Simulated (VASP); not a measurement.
**BaF2 in VASP 6.6.1, single-point calculation**

INCAR

```
ISMEAR = -1
NELM = 120
PREC = Accurate
EDIFF = 1E-9
ISIF = 2
LASPH = .TRUE.
ENCUT = 520
NBANDS = 19
SIGMA = 0.02
LWAVE = .FALSE.
LCHARG = .FALSE.
GGA = PE
ALGO = VeryFast
IBRION = -1
NSW = 0
LREAL = .FALSE.
```

KPOINTS

```
KPOINTS created by Atomic Simulation Environment
0
Gamma
8 8 8
0 0 0
```

POSCAR

```
Ba F
 1.0000000000000000
     0.0000000000000000    3.1126495907999998    3.0829897821999999
     3.1126495907999998    0.0000000000000000    3.0829897821999999
     3.1126495907999998    3.1126495907999998    0.0000000000000000
 Ba  F
   1   2
Cartesian
  0.0000000000000000  0.0000000000000000  0.0000000000000000
  1.5563247953999997  1.5563247953999997  1.5414948910999999
  4.6689743861999986  4.6689743861999986  4.6244846732999996
```

The recommended PBE PAW datasets give the neutral cell 24 valence electrons.

Command

```
mpirun -np 1 vasp_std
```

OSZICAR

```
N       E                     dE             d eps       ncg     rms          rms(c)
RMM:   1     0.319183078537E+03    0.31918E+03   -0.85596E+03  1121   0.978E+02
RMM:   2     0.921136192216E+02   -0.22707E+03   -0.23366E+03  1121   0.252E+02
RMM:   3     0.131928789294E+02   -0.78921E+02   -0.72214E+02  1121   0.144E+02
RMM:   4    -0.127870740980E+02   -0.25980E+02   -0.17337E+02  1121   0.787E+01
RMM:   5    -0.175305576208E+02   -0.47435E+01   -0.37429E+01  1121   0.345E+01
RMM:   6    -0.185119072966E+02   -0.98135E+00   -0.84100E+00  1121   0.161E+01
RMM:   7    -0.187619808088E+02   -0.25007E+00   -0.22724E+00  1121   0.789E+00
RMM:   8    -0.188379411288E+02   -0.75960E-01   -0.71898E-01  1121   0.430E+00
RMM:   9    -0.188663195170E+02   -0.28378E-01   -0.28017E-01  3675   0.247E+00
RMM:  10    -0.188770320358E+02   -0.10713E-01   -0.87855E-02  4112   0.110E+00
...
RMM:  24    -0.171106385524E+02   -0.27589E-06   -0.21903E-06  3816   0.373E-03    0.852E-04
RMM:  25    -0.171106386633E+02   -0.11095E-06   -0.89707E-07  3675   0.226E-03    0.888E-04
RMM:  26    -0.171106387099E+02   -0.46507E-07   -0.35319E-07  3369   0.154E-03    0.664E-04
RMM:  27    -0.171106387936E+02   -0.83701E-07   -0.19525E-07  3182   0.207E-03    0.105E-04
RMM:  28    -0.171106387729E+02    0.20657E-07   -0.67146E-08  2961   0.804E-04    0.202E-04
RMM:  29    -0.171106387927E+02   -0.19843E-07   -0.28791E-08  2760   0.620E-04    0.648E-05
RMM:  30    -0.171106388002E+02   -0.74626E-08   -0.12694E-08  2302   0.348E-04    0.473E-05
RMM:  31    -0.171106387978E+02    0.23920E-08   -0.50524E-09  2067   0.173E-04    0.185E-05
RMM:  32    -0.171106387977E+02    0.89813E-10   -0.21537E-09  1530   0.101E-04
   1 F= -.17110639E+02 E0= -.17110639E+02  d E =-.745189E-11
```

From OUTCAR

```
k-points           NKPTS =     59   k-points in BZ     NKDIM =     59   number of bands    NBANDS=     19

   NELECT =      24.0000    total number of electrons

   dimension x,y,z NGX =    36 NGY =   36 NGZ =   36
   dimension x,y,z NGXF=    72 NGYF=   72 NGZF=   72

  energy-cutoff  :      520.00
  volume of cell :       59.74
      direct lattice vectors                 reciprocal lattice vectors
     0.000000000  3.112649591  3.082989782    -0.160634850  0.160634850  0.162180233
     3.112649591  0.000000000  3.082989782     0.160634850 -0.160634850  0.162180233
     3.112649591  3.112649591  0.000000000     0.160634850  0.160634850 -0.162180233

 k-points in reciprocal lattice and weights: KPOINTS created by Atomic Simulation Env
   0.00000000  0.00000000  0.00000000       0.002
   0.12500000  0.00000000  0.00000000       0.016
   0.25000000  0.00000000  0.00000000       0.016
   0.37500000  0.00000000  0.00000000       0.016
   0.50000000  0.00000000  0.00000000       0.008
   0.12500000  0.12500000  0.00000000       0.004
   0.25000000  0.12500000  0.00000000       0.016
   0.37500000  0.12500000  0.00000000       0.016
   ...

 E-fermi :  -1.6153

 k-point     1 :       0.0000    0.0000    0.0000
  band No.  band energies     occupation
      1     -25.1886      2.00000
      2     -21.0095      2.00000
      3     -20.9643      2.00000
      4     -10.0289      2.00000
      5     -10.0289      2.00000
      6     -10.0284      2.00000
      7      -3.5741      2.00000
      8      -3.5643      2.00000
      9      -3.5643      2.00000
     10      -2.1664      2.00000
     11      -2.1664      2.00000
     12      -2.1370      2.00000
     13       4.6686      0.00000
     14       7.0438      0.00000
     15       7.1330      0.00000
     16       9.2545      0.00000
     17       9.2545      0.00000
     18       9.3401      0.00000
     19      13.3192      0.00000

 k-point     2 :       0.1250    0.0000    0.0000
  band No.  band energies     occupation
      1     -25.1597      2.00000
      2     -21.0243      2.00000
      3     -20.9999      2.00000
      4     -10.0570      2.00000
      5     -10.0535      2.00000
      6     -10.0516      2.00000
      7      -3.5043      2.00000
      8      -3.4991      2.00000
      9      -3.4044      2.00000
     10      -2.2680      2.00000
     11      -2.1872      2.00000
     12      -2.1687      2.00000
     13       5.0204      0.00000
     14       7.0408      0.00000
     15       7.1168      0.00000
     16       9.0893      0.00000
     17       9.2706      0.00000
     18       9.3298      0.00000
     19      12.6874      0.00000

 k-point     3 :       0.2500    0.0000    0.0000
  band No.  band energies     occupation
      1     -25.0877      2.00000
      2     -21.1050      2.00000
      3     -21.0458      2.00000
      4     -10.1190      2.00000
      5     -10.1114      2.00000
      6     -10.1048      2.00000
      7      -3.3501      2.00000
      8      -3.3490      2.00000
      9      -3.0094      2.00000
     10      -2.4916      2.00000
     11      -2.2266      2.00000
     12      -2.2178      2.00000
     13       5.8292      0.00000
     14       7.0453      0.00000
     15       7.0925      0.00000
     16       8.6786      0.00000
     17       9.3288      0.00000
     18       9.3674      0.00000
     19      15.1126      0.00000

 ...

  Total        0.7583995      0.7583995      0.9297933      0.0000000     -0.0000000      0.0000000
  in kB       20.3397710     20.3397710     24.9364403      0.0000000     -0.0000000      0.0000000
  external PRESSURE =      21.8719941 kB  Pullay stress =       0.0000000 kB

 POSITION                                       TOTAL-FORCE (eV/Angst)
 -----------------------------------------------------------------------------------
      0.00000      0.00000      0.00000         0.000000     -0.000000     -0.000000
      1.55632      1.55632      1.54149         0.000000      0.000000      0.000000
      4.66897      4.66897      4.62448        -0.000000     -0.000000     -0.000000
 -----------------------------------------------------------------------------------
    total drift:                                0.000000      0.000000      0.000000

  FREE ENERGIE OF THE ION-ELECTRON SYSTEM (eV)
  ---------------------------------------------------
  free  energy   TOTEN  =       -17.1106387977 eV

  energy  without entropy=      -17.1106387977  energy(sigma->0) =      -17.11063880
```

It converged. Results: gap between bands v and c on the k mesh 6.74 eV; least direct gap on the k mesh 6.81 eV; pressure 2.2 GPa. Band v is the last that the valence electrons fill when counted band by band, and c is the next.

On sound settings PBE gives a gap of 6.74 eV on its mesh and a pressure of 2.2 GPa for the intended cell.

The run took about 3 min on one core of a shared host (Intel Xeon Platinum 8488C) and held 0.24 GiB at most.
